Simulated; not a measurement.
Level of theory: DFT PBE, scalar-relativistic, plane waves, PAW. All cells share a 420 eV cutoff and Γ-centred k meshes spaced at most about 0.3 Å⁻¹ (about 0.25 or finer for metals, 2π included). No spin polarisation.

Temperature and zero-point effects are left out.

Compare these two cells of SnGe₂, each relaxed at this level.

A.

```cif
data_structure
_symmetry_space_group_name_H-M 'P-3m1'
_symmetry_Int_Tables_number 164
_cell_length_a 4.2923
_cell_length_b 4.2923
_cell_length_c 10.5335
_cell_angle_alpha 90.000
_cell_angle_beta 90.000
_cell_angle_gamma 120.000
_cell_volume 168.07
loop_
_atom_site_label
_atom_site_type_symbol
_atom_site_symmetry_multiplicity
_atom_site_Wyckoff_symbol
_atom_site_fract_x
_atom_site_fract_y
_atom_site_fract_z
_atom_site_occupancy
Sn1 Sn 2 c 0.00000 0.00000 0.86360 1
Ge1 Ge 2 d 0.33333 0.66667 0.77339 1
Ge2 Ge 2 d 0.33333 0.66667 0.53630 1
```

B.

```cif
data_structure
_symmetry_space_group_name_H-M 'P-3m1'
_symmetry_Int_Tables_number 164
_cell_length_a 3.9752
_cell_length_b 3.9752
_cell_length_c 5.0702
_cell_angle_alpha 90.000
_cell_angle_beta 90.000
_cell_angle_gamma 120.000
_cell_volume 69.39
loop_
_atom_site_label
_atom_site_type_symbol
_atom_site_symmetry_multiplicity
_atom_site_Wyckoff_symbol
_atom_site_fract_x
_atom_site_fract_y
_atom_site_fract_z
_atom_site_occupancy
Sn1 Sn 1 a 0.00000 0.00000 0.00000 1
Ge1 Ge 2 d 0.33333 0.66667 0.37976 1
```

Question: Which is lower in energy, and by how much?

Answer: A is lower, by 118 meV/atom. A has Sn and Ge ordered on diamond sites, space group P-3m1 (No. 164), 28.0 Å³/atom and no gap on its mesh; B has space group P-3m1 (No. 164), 23.1 Å³/atom and no gap. Counting Ge atoms around Sn (those within 1.25 times the shortest such distance or 1.15 times the sum of covalent radii), A has Sn 3 and B has Sn 6. The lower one is the more open, so pressure narrows the difference. Even the lower one lies +0.04 eV/atom against the reference forms of the elements (uncorrected), so neither is stable at this level. In A, around Sn lie 3 Ge at 2.65 Å and 1 Sn at 2.87 Å; around Ge on its first site lie 1 Ge at 2.50 Å and 3 Sn at 2.65 Å; around Ge on its second site lie 4 Ge at 2.50–2.59 Å. In B, Sn is surrounded by 6 Ge at 3.00 Å; Ge has 3 Ge at 2.60 Å and 3 Sn at 3.00 Å. Both come from invented guesses.

The zero gap of P-3m1 at 28.0 Å³/atom may come from the functional, which often closes small gaps. Cells relaxed within their symmetry can be saddle points.
